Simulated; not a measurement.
# MgZnO2 (ordered alloy on rocksalt lattice): Wannier functions and tight-binding models, part 2 of 4

Aim: build maximally localised Wannier functions for MgZnO2 (ordered alloy on rocksalt lattice) from several sets of trial orbitals, and check spreads and centres, and how well the models interpolate the bands. Plan: PBE, anion s p, 6×6×4; PBE, anion s p, 4×4×4; PBE, anion s p, 8×8×6; PBE, anion p, 6×6×4; PBE, metal d and anion p, 6×6×4; PBE, metal d, 6×6×4; r2SCAN, anion s p, 6×6×4; r2SCAN, metal d, 6×6×4; HSE06, anion s p, 6×6×4; HSE06, anion p, 6×6×4 (level, trial orbitals, Wannier mesh).

Plane waves, PAW. Earlier steps stand in the parts before.

### Step 5. PBE, anion p, 6×6×4

Contents of input.yaml:

```yaml
crystal:
  lattice:
    - [2.9993138504, 0.0, 0.0]
    - [0.0, 2.9993138504, 0.0]
    - [0.0, 0.0, 4.2340485933]
  atoms:
    - { symbol: Mg, position: [0.0, 0.0, 0.0] }
    - { symbol: O, position: [0.0, 0.0, 0.5] }
    - { symbol: Zn, position: [0.5, 0.5, 0.5] }
    - { symbol: O, position: [0.5, 0.5, 0.0] }
kpoints:
  mp_grid: { grid: [6, 6, 6] }
  band_path:
    path:
      - [[0.0, 0.0, 0.0], [3.61137628448e-51, 0.5, 0.0], [0.5, 0.5, 0.0], [0.0, 0.0, 0.0], [0.0, 0.0, 0.5], [3.61137628448e-51, 0.5, 0.5], [0.5, 0.5, 0.5], [0.0, 0.0, 0.5]]
      - [[3.61137628448e-51, 0.5, 0.0], [3.61137628448e-51, 0.5, 0.5]]
      - [[0.5, 0.5, 0.0], [0.5, 0.5, 0.5]]
    npoints: 10
hamiltonian:
  xc: pbe
scf:
  occupations: { method: fixed }
  n_extra_bands: 6
output:
  forces: false
  stress: false
  eigenvalues: true
  wannier:
    kmesh: [6, 6, 4]
    projections: [{ species: O, l: p, shell: 2 }]
    minimise: true
    write_hr: true
    conv_tol: 1.0e-08
    max_iter: 3000
```

Started as:

```bash
$ dft run input.yaml --threads 4 --pin off --max-ram 3686MiB --backend cpu --events-out ev --progress --plain --runs-dir out
```

The log of the run:

```text
Warning: RAYON_NUM_THREADS=4 ignored (pool sized by the plan → 4); use --threads N
scf.n_extra_bands = 6 over 17 filled bands (N_el = 34.0): the run solves 23 bands
Engine: dft, aarch64-unknown-linux-gnu
Pseudopotentials: kind: paw
Pseudopotential: Mg, paw, valence charge 10, recommended cutoff 420 eV (normal), Mg.paw
Pseudopotential: O, paw, valence charge 6, recommended cutoff 420 eV (normal), O.paw
Pseudopotential: Zn, paw, valence charge 12, recommended cutoff 420 eV (normal), Zn.paw
Functional definition: PBE
  parameter kappa = 0.804
  parameter beta = 0.06672455060314922
  exchange = pbe_x(kappa = kappa, mu = beta*pi^2/3)
  correlation = pbe_c(beta = beta)
Crystal: 4 atoms, lattice volume = 38.089 Å³
Basis set: ecut = 420 eV, 727 PW (Γ)
Bands: 23, of which v1, the nominal top of the filled ones, is band 17 counted from 1 (16 counted from 0)
Symmetry: 16 space group operations
Space group: P4/mmm (ITA 123), of the structure as read, at distance tolerance 3.4e-5 Å
k-points: 40 of 216
Non-local potential: Mg, projectors of the file, l = 0: 3, l = 1: 2, l = 2: 1
Non-local potential: O, projectors of the file, l = 0: 2, l = 1: 2, l = 2: 1
Non-local potential: Zn, projectors of the file, l = 0: 2, l = 1: 2, l = 2: 3, l = 3: 1
PAW form: soft (Blöchl's): semilocal exchange-correlation on the pseudo side does not see the compensation charge
PAW one-centre angular grid: Mg, 110 points (default); XC on 64 Gauss nodes
PAW one-centre angular grid: O, 110 points (default); XC on 64 Gauss nodes
PAW one-centre angular grid: Zn, 590 points (default); XC on 64 Gauss nodes
Initial density: superposition of atomic densities (neutral atoms: chi_scale 0, normalization atom), corrected by the library's trained network
Initial wavefunctions: pseudopotential atomic-orbital guess
Functional: x = pbe(κ = 0.804, μ = 0.2195149727645171), c = pbe(β = 0.06672455060314922)
SCF iter   1: F=—  HF=-6380.673861 eV  |F-HF|=—  |Δ(HF+E_count)|=         —  Δρ=1.61e-3  dr2=4.42e-4  ethr=1.77e-3  ⟨swp⟩=4.8  Hψ=3845  notcnv=0  defer=143
preconditioner: auto → none  [insulator: Δε(μ)=1.665 eV  Ē_g=15.793 eV  n_scr=14 (ndim 8)  ℏωp=30.7 eV  f_vac=0.000  ε∞_Penn≈4.8]
SCF iter   2: F=—  HF=-6380.673856 eV  |F-HF|=—  |Δ(HF+E_count)|=   5.20e-6  Δρ=5.25e-4  dr2=6.05e-5  ethr=1.30e-6  ⟨swp⟩=2.1  Hψ=1832  notcnv=0  defer=158
SCF iter   3: F=—  HF=-6380.673878 eV  |F-HF|=—  |Δ(HF+E_count)|=   2.13e-5  Δρ=3.73e-4  dr2=2.11e-5  ethr=1.78e-7  ⟨swp⟩=2.0  Hψ=1315  notcnv=0  defer=139
SCF iter   4: F=—  HF=-6380.673919 eV  |F-HF|=—  |Δ(HF+E_count)|=   4.18e-5  Δρ=1.74e-4  dr2=5.84e-6  ethr=6.22e-8  ⟨swp⟩=2.1  Hψ=1306  notcnv=0  defer=154
SCF iter   5: F=—  HF=-6380.673921 eV  |F-HF|=—  |Δ(HF+E_count)|=   1.65e-6  Δρ=2.63e-5  dr2=1.57e-7  ethr=1.72e-8  ⟨swp⟩=2.0  Hψ=1286  notcnv=0  defer=156
SCF iter   6: F=-6380.673921 eV  HF=-6380.673921 eV  |F-HF|=1.18e-8  |Δ(HF+E_count)|=   1.74e-9  Δρ=7.82e-6  dr2=1.70e-8  ethr=2.94e-10  ⟨swp⟩=7.5  Hψ=3253  notcnv=0
SCF 1 converged in 6 iterations: F = -6380.673921 eV  dr2 = 1.70e-8
NSCF: frozen V_eff on 93 k-points
NSCF: frozen V_eff on 34 k-points
the Wannier pass solved 34 of the 144 points of its mesh, and has the states at the others by symmetry: states obtained by the crystal's operations at points that were solved too leave a residual of 3.16e-13 eV (read by the count's bands and the next), within 6.67e-6 eV
SCF converged after 6 iterations
Free energy (F): -6380.673921 eV
Harris-Foulkes:  -6380.673921 eV  (|F-HF|=1.18e-8)
Internal energy: -6380.673921 eV  (E = F + TS)
E sigma→0 (E₀):  -6380.673921 eV
Fermi energy:    9.819969 eV
--- Per-component energies (eV) ---
  E_band       = -210.157224
  E_kinetic    = 562.990363
  E_local      = -3314.178710  (includes V_loc(G=0)·N_el)
  E_nonlocal   = 812.443593
  E_hartree    = 1257.577088
  E_xc         = -315.639501
  E_vxc        = -280.478001  (∫ρ·V_xc dr)
  E_paw        = -2442.460194  (= ΣΔE_a)
  E_vpaw       = -506.092332  (= ΣTr[D̂ρ^β])
  E_aug_tail   = 0.004559  (compensation charges beyond the density's cutoff)
  E_ewald      = -2941.411119
  E_smearing   = -0.000000  (= −TS)
  E_closure    = -0.000000  (closes the sum)
  Σ components = -6380.673921   (vs F -6380.673921, Δ=0.00e0)
--- Band table (eV; the first three rows and the last of 40) ---
  k-point 0: bands = ["-63.6650", "-30.4263", "-30.4074", "-30.4074", "-8.7822", "-7.2347", "4.3311", "4.5246", "5.0320", "5.0320", "5.0935", "5.3395", "7.0708", "7.0708", "8.4937", "8.5188", "8.5188", "11.4830", "16.8454", "19.1300", "21.0737", "25.9401", "25.9401"]
  k-point 1: bands = ["-63.6650", "-30.4268", "-30.4074", "-30.4074", "-8.6813", "-7.3297", "4.0601", "4.5268", "4.9878", "4.9878", "5.0937", "5.5872", "7.1754", "7.1754", "8.0152", "8.4627", "8.4627", "12.2806", "16.9802", "19.2707", "20.9807", "24.8846", "25.3586"]
  k-point 2: bands = ["-63.6650", "-30.4279", "-30.4074", "-30.4074", "-8.4097", "-7.5910", "3.7203", "4.5313", "4.9072", "4.9072", "5.0942", "5.8655", "7.3699", "7.4071", "7.4071", "8.3208", "8.3208", "13.8260", "16.9194", "19.6332", "21.2642", "23.3004", "24.8638"]
  k-point 39: bands = ["-63.6598", "-30.4408", "-30.4408", "-30.4211", "-7.2719", "-7.0568", "3.9590", "4.2151", "4.2151", "5.1790", "5.1790", "5.3293", "5.5645", "6.6440", "6.6440", "6.8571", "7.6280", "16.8617", "19.6582", "19.6582", "20.6634", "21.1448", "21.1448"]
Wannier search: line search 1 of at most 3000: gauge-dependent spread (as the search counts it) 0.1899349 Å², largest recent change 8.2e-2 Å² and fall left 5.9e-5 Å² against conv_tol 1.0e-8 Å², 0 stops escaped
```

Run time: 1.3 s. Hardware: 4 threads of Arm Neoverse V2, shared host; peak memory 0.31 GiB.

wannier.win, as written (k points left out):

```
! dft wannier90 interface
! projections by site (counted from 0) and shell: 1 2P, 3 2P
! states of the run's bands (counted from 1): combinations of 7-17
! their least projectability: 0.7286
num_bands = 6
num_wann  = 6
num_iter  = 2000
conv_tol = 1e-8
conv_window = 5
guiding_centres = true
write_hr = true

begin unit_cell_cart
Ang
  2.9993138504  0.0  0.0
  0.0  2.9993138504  0.0
  0.0  0.0  4.2340485933
end unit_cell_cart

begin atoms_frac
Mg  0.0  0.0  0.0
O  0.0  0.0  0.5
Zn  0.5  0.5  0.5
O  0.5  0.5  0.0
end atoms_frac

mp_grid = 6 6 4
```

wannier.win names the bands that the functions span: combinations of 7-17 (counted from 1; 17 are filled). Combinations are drawn from entangled bands, so such a model needn't follow any one band.

The head of wannier.spreads.toml:

```toml
omega_i_ang2 = 10.99921624955217
omega_d_ang2 = 0.0000000000000000000000000001919472694209275
omega_od_ang2 = 0.18979488540992762
omega_total_ang2 = 11.189011134962097
least_projectability = 0.7286111454854757
b_vectors_match_mmn = true
n_iter = 8
converged = true
rejected_fitted_steps = 0
```

The functions (centres in Å, on-site energies from the top of the filled bands):

```tsv
n	x	y	z	spread (Å²)	on-site (eV)	nearest atoms	distance (Å)
1	0.000	0.000	2.117	1.442	-2.753	O2	0.00
2	0.000	0.000	2.117	2.403	-2.982	O2	0.00
3	0.000	0.000	2.117	2.403	-2.982	O2	0.00
4	1.500	1.500	0.000	2.281	-3.126	O4	0.00
5	1.500	1.500	0.000	1.331	-2.853	O4	0.00
6	1.500	1.500	0.000	1.331	-2.853	O4	0.00
```

The largest hoppings ⟨m, 0|H|n, R⟩, one of each Hermitian pair (signs follow the phases of the functions):

```tsv
m	n	R	distance (Å)	t (eV)
3	3	0 1 0	3.00	0.918
2	2	1 0 0	3.00	0.918
6	6	0 1 0	3.00	0.548
5	5	1 0 0	3.00	0.548
2	4	0 0 1	3.00	0.464
4	2	1 1 0	3.00	0.464
4	3	0 1 0	3.00	0.464
4	3	1 0 -1	3.00	0.464
```

Interpolated bands at the corners of the path, eV from the top of the filled bands:

```tsv
point	e1	e2	e3	e4	e5	e6
Γ	-5.49	-2.75	-2.75	-1.33	-1.30	-1.30
X	-5.39	-4.59	-3.54	-2.27	-1.83	-0.18
M	-5.52	-5.52	-2.90	-2.68	-2.68	-2.56
Γ	-5.49	-2.75	-2.75	-1.33	-1.30	-1.30
Z	-3.93	-3.88	-2.27	-2.27	-1.60	-1.60
R	-7.16	-5.07	-1.77	-1.55	-0.18	-0.06
A	-4.64	-4.64	-3.24	-3.24	-2.96	-2.42
Z	-3.93	-3.88	-2.27	-2.27	-1.60	-1.60
X	-5.39	-4.59	-3.54	-2.27	-1.83	-0.18
R	-7.16	-5.07	-1.77	-1.55	-0.18	-0.06
M	-5.52	-5.52	-2.90	-2.68	-2.68	-2.56
A	-4.64	-4.64	-3.24	-3.24	-2.96	-2.42
```

Along the path each interpolated band stays within 0.53, 0.63, 0.38, 0.41, 0.19, 0.38 eV of the nearest computed level, from the lowest band up.

### Step 6. PBE, metal d and anion p, 6×6×4

input.yaml, as its differences from that of step 5:

```diff
@@ -29,3 +29,3 @@
     kmesh: [6, 6, 4]
-    projections: [{ species: O, l: p, shell: 2 }]
+    projections: [{ species: Zn, l: d, shell: 3 }, { species: O, l: p, shell: 2 }]
     minimise: true
```

Started as:

```bash
$ dft run input.yaml --threads 4 --pin off --max-ram 3686MiB --backend cpu --events-out ev --progress --plain --runs-dir out
```

The log of the run:

```text
Warning: RAYON_NUM_THREADS=4 ignored (pool sized by the plan → 4); use --threads N
scf.n_extra_bands = 6 over 17 filled bands (N_el = 34.0): the run solves 23 bands
Engine: dft, aarch64-unknown-linux-gnu
Pseudopotentials: kind: paw
Pseudopotential: Mg, paw, valence charge 10, recommended cutoff 420 eV (normal), Mg.paw
Pseudopotential: O, paw, valence charge 6, recommended cutoff 420 eV (normal), O.paw
Pseudopotential: Zn, paw, valence charge 12, recommended cutoff 420 eV (normal), Zn.paw
Functional definition: PBE
  parameter kappa = 0.804
  parameter beta = 0.06672455060314922
  exchange = pbe_x(kappa = kappa, mu = beta*pi^2/3)
  correlation = pbe_c(beta = beta)
Crystal: 4 atoms, lattice volume = 38.089 Å³
Basis set: ecut = 420 eV, 727 PW (Γ)
Bands: 23, of which v1, the nominal top of the filled ones, is band 17 counted from 1 (16 counted from 0)
Symmetry: 16 space group operations
Space group: P4/mmm (ITA 123), of the structure as read, at distance tolerance 3.4e-5 Å
k-points: 40 of 216
Non-local potential: Mg, projectors of the file, l = 0: 3, l = 1: 2, l = 2: 1
Non-local potential: O, projectors of the file, l = 0: 2, l = 1: 2, l = 2: 1
Non-local potential: Zn, projectors of the file, l = 0: 2, l = 1: 2, l = 2: 3, l = 3: 1
PAW form: soft (Blöchl's): semilocal exchange-correlation on the pseudo side does not see the compensation charge
PAW one-centre angular grid: Mg, 110 points (default); XC on 64 Gauss nodes
PAW one-centre angular grid: O, 110 points (default); XC on 64 Gauss nodes
PAW one-centre angular grid: Zn, 590 points (default); XC on 64 Gauss nodes
Initial density: superposition of atomic densities (neutral atoms: chi_scale 0, normalization atom), corrected by the library's trained network
Initial wavefunctions: pseudopotential atomic-orbital guess
Functional: x = pbe(κ = 0.804, μ = 0.2195149727645171), c = pbe(β = 0.06672455060314922)
SCF iter   1: F=—  HF=-6380.673861 eV  |F-HF|=—  |Δ(HF+E_count)|=         —  Δρ=1.61e-3  dr2=4.42e-4  ethr=1.77e-3  ⟨swp⟩=4.8  Hψ=3845  notcnv=0  defer=143
preconditioner: auto → none  [insulator: Δε(μ)=1.665 eV  Ē_g=15.793 eV  n_scr=14 (ndim 8)  ℏωp=30.7 eV  f_vac=0.000  ε∞_Penn≈4.8]
SCF iter   2: F=—  HF=-6380.673856 eV  |F-HF|=—  |Δ(HF+E_count)|=   5.20e-6  Δρ=5.25e-4  dr2=6.05e-5  ethr=1.30e-6  ⟨swp⟩=2.1  Hψ=1832  notcnv=0  defer=158
SCF iter   3: F=—  HF=-6380.673878 eV  |F-HF|=—  |Δ(HF+E_count)|=   2.13e-5  Δρ=3.73e-4  dr2=2.11e-5  ethr=1.78e-7  ⟨swp⟩=2.0  Hψ=1315  notcnv=0  defer=139
SCF iter   4: F=—  HF=-6380.673919 eV  |F-HF|=—  |Δ(HF+E_count)|=   4.18e-5  Δρ=1.74e-4  dr2=5.84e-6  ethr=6.22e-8  ⟨swp⟩=2.1  Hψ=1306  notcnv=0  defer=154
SCF iter   5: F=—  HF=-6380.673921 eV  |F-HF|=—  |Δ(HF+E_count)|=   1.65e-6  Δρ=2.63e-5  dr2=1.57e-7  ethr=1.72e-8  ⟨swp⟩=2.0  Hψ=1286  notcnv=0  defer=156
SCF iter   6: F=-6380.673921 eV  HF=-6380.673921 eV  |F-HF|=1.18e-8  |Δ(HF+E_count)|=   1.74e-9  Δρ=7.82e-6  dr2=1.70e-8  ethr=2.94e-10  ⟨swp⟩=7.5  Hψ=3253  notcnv=0
SCF 1 converged in 6 iterations: F = -6380.673921 eV  dr2 = 1.70e-8
NSCF: frozen V_eff on 93 k-points
NSCF: frozen V_eff on 34 k-points
the Wannier pass solved 34 of the 144 points of its mesh, and has the states at the others by symmetry: states obtained by the crystal's operations at points that were solved too leave a residual of 3.16e-13 eV (read by the count's bands and the next), within 6.67e-6 eV
SCF converged after 6 iterations
Free energy (F): -6380.673921 eV
Harris-Foulkes:  -6380.673921 eV  (|F-HF|=1.18e-8)
Internal energy: -6380.673921 eV  (E = F + TS)
E sigma→0 (E₀):  -6380.673921 eV
Fermi energy:    9.819969 eV
--- Per-component energies (eV) ---
  E_band       = -210.157224
  E_kinetic    = 562.990363
  E_local      = -3314.178710  (includes V_loc(G=0)·N_el)
  E_nonlocal   = 812.443593
  E_hartree    = 1257.577088
  E_xc         = -315.639501
  E_vxc        = -280.478001  (∫ρ·V_xc dr)
  E_paw        = -2442.460194  (= ΣΔE_a)
  E_vpaw       = -506.092332  (= ΣTr[D̂ρ^β])
  E_aug_tail   = 0.004559  (compensation charges beyond the density's cutoff)
  E_ewald      = -2941.411119
  E_smearing   = -0.000000  (= −TS)
  E_closure    = -0.000000  (closes the sum)
  Σ components = -6380.673921   (vs F -6380.673921, Δ=0.00e0)
--- Band table (eV; the first three rows and the last of 40) ---
  k-point 0: bands = ["-63.6650", "-30.4263", "-30.4074", "-30.4074", "-8.7822", "-7.2347", "4.3311", "4.5246", "5.0320", "5.0320", "5.0935", "5.3395", "7.0708", "7.0708", "8.4937", "8.5188", "8.5188", "11.4830", "16.8454", "19.1300", "21.0737", "25.9401", "25.9401"]
  k-point 1: bands = ["-63.6650", "-30.4268", "-30.4074", "-30.4074", "-8.6813", "-7.3297", "4.0601", "4.5268", "4.9878", "4.9878", "5.0937", "5.5872", "7.1754", "7.1754", "8.0152", "8.4627", "8.4627", "12.2806", "16.9802", "19.2707", "20.9807", "24.8846", "25.3586"]
  k-point 2: bands = ["-63.6650", "-30.4279", "-30.4074", "-30.4074", "-8.4097", "-7.5910", "3.7203", "4.5313", "4.9072", "4.9072", "5.0942", "5.8655", "7.3699", "7.4071", "7.4071", "8.3208", "8.3208", "13.8260", "16.9194", "19.6332", "21.2642", "23.3004", "24.8638"]
  k-point 39: bands = ["-63.6598", "-30.4408", "-30.4408", "-30.4211", "-7.2719", "-7.0568", "3.9590", "4.2151", "4.2151", "5.1790", "5.1790", "5.3293", "5.5645", "6.6440", "6.6440", "6.8571", "7.6280", "16.8617", "19.6582", "19.6582", "20.6634", "21.1448", "21.1448"]
Wannier search: line search 1 of at most 3000: gauge-dependent spread (as the search counts it) 0.1403964 Å², largest recent change 2.2e-2 Å² and fall left 3.0e-6 Å² against conv_tol 1.0e-8 Å², 0 stops escaped
```

Wall time 1.5 s (4 threads of Arm Neoverse V2, shared host); peak memory 0.31 GiB.

wannier.win, as written (k points left out):

```
! dft wannier90 interface
! projections by site (counted from 0) and shell: 2 3D, 1 2P, 3 2P
! states of the run's bands (counted from 1): 7-17
! their least projectability: 0.7835
num_bands = 11
num_wann  = 11
num_iter  = 2000
conv_tol = 1e-8
conv_window = 5
guiding_centres = true
write_hr = true

begin unit_cell_cart
Ang
  2.9993138504  0.0  0.0
  0.0  2.9993138504  0.0
  0.0  0.0  4.2340485933
end unit_cell_cart

begin atoms_frac
Mg  0.0  0.0  0.0
O  0.0  0.0  0.5
Zn  0.5  0.5  0.5
O  0.5  0.5  0.0
end atoms_frac

mp_grid = 6 6 4
```

wannier.win names the bands that the functions span: 7-17 (counted from 1; 17 are filled).

The head of wannier.spreads.toml:

```toml
omega_i_ang2 = 7.39042066719848
omega_d_ang2 = 0.0000000000000000000000000004818862732897842
omega_od_ang2 = 0.14038729805350128
omega_total_ang2 = 7.530807965251982
least_projectability = 0.7834878171766012
b_vectors_match_mmn = true
n_iter = 7
converged = true
rejected_fitted_steps = 0
```

The functions (centres in Å, on-site energies from the top of the filled bands):

```tsv
n	x	y	z	spread (Å²)	on-site (eV)	nearest atoms	distance (Å)
1	1.500	1.500	2.117	0.351	-4.443	Zn3	0.00
2	1.500	1.500	2.117	0.324	-4.831	Zn3	0.00
3	1.500	1.500	2.117	0.324	-4.831	Zn3	0.00
4	1.500	1.500	2.117	0.323	-4.822	Zn3	0.00
5	1.500	1.500	2.117	0.350	-4.457	Zn3	0.00
6	0.000	0.000	2.117	0.889	-3.074	O2	0.00
7	0.000	0.000	2.117	1.056	-3.519	O2	0.00
8	0.000	0.000	2.117	1.056	-3.519	O2	0.00
9	1.500	1.500	0.000	1.071	-3.505	O4	0.00
10	1.500	1.500	0.000	0.893	-3.038	O4	0.00
11	1.500	1.500	0.000	0.893	-3.038	O4	0.00
```

The largest hoppings ⟨m, 0|H|n, R⟩, one of each Hermitian pair (signs follow the phases of the functions):

```tsv
m	n	R	distance (Å)	t (eV)
1	9	0 0 0	2.12	-0.986
1	9	0 0 1	2.12	0.986
8	8	0 1 0	3.00	0.723
7	7	1 0 0	3.00	0.723
5	7	1 0 0	2.12	-0.598
5	7	0 1 0	2.12	0.598
5	8	0 1 0	2.12	-0.598
5	8	1 0 0	2.12	0.598
5	8	1 1 0	2.12	0.598
5	8	0 0 0	2.12	-0.598
5	7	0 0 0	2.12	-0.598
5	7	1 1 0	2.12	0.598
11	11	0 1 0	3.00	0.577
10	10	1 0 0	3.00	0.577
```

Interpolated bands at the corners of the path, eV from the top of the filled bands (the lowest 3 left out):

```tsv
point	e4	e5	e6	e7	e8	e9	e10	e11
Γ	-4.79	-4.73	-4.48	-2.75	-2.75	-1.33	-1.30	-1.30
X	-4.75	-4.59	-4.55	-3.54	-3.35	-2.26	-1.83	-0.14
M	-5.04	-4.49	-4.49	-4.26	-2.90	-2.68	-2.68	-2.56
Γ	-4.79	-4.73	-4.48	-2.75	-2.75	-1.33	-1.30	-1.30
Z	-4.95	-4.73	-3.88	-2.69	-2.27	-2.27	-1.60	-1.60
R	-5.89	-4.90	-4.29	-3.68	-1.75	-1.55	-0.14	0.00
A	-4.64	-4.64	-4.49	-4.26	-3.18	-3.18	-2.96	-2.19
Z	-4.95	-4.73	-3.88	-2.69	-2.27	-2.27	-1.60	-1.60
X	-4.75	-4.59	-4.55	-3.54	-3.35	-2.26	-1.83	-0.14
R	-5.89	-4.90	-4.29	-3.68	-1.75	-1.55	-0.14	0.00
M	-5.04	-4.49	-4.49	-4.26	-2.90	-2.68	-2.68	-2.56
A	-4.64	-4.64	-4.49	-4.26	-3.18	-3.18	-2.96	-2.19
```

Along the path each interpolated band stays within 0.01, 0.00, 0.00, 0.00, 0.00, 0.01, 0.01, 0.02, 0.05, 0.01, 0.01 eV of the nearest computed level, from the lowest band up.

[end of part 2 of 4]
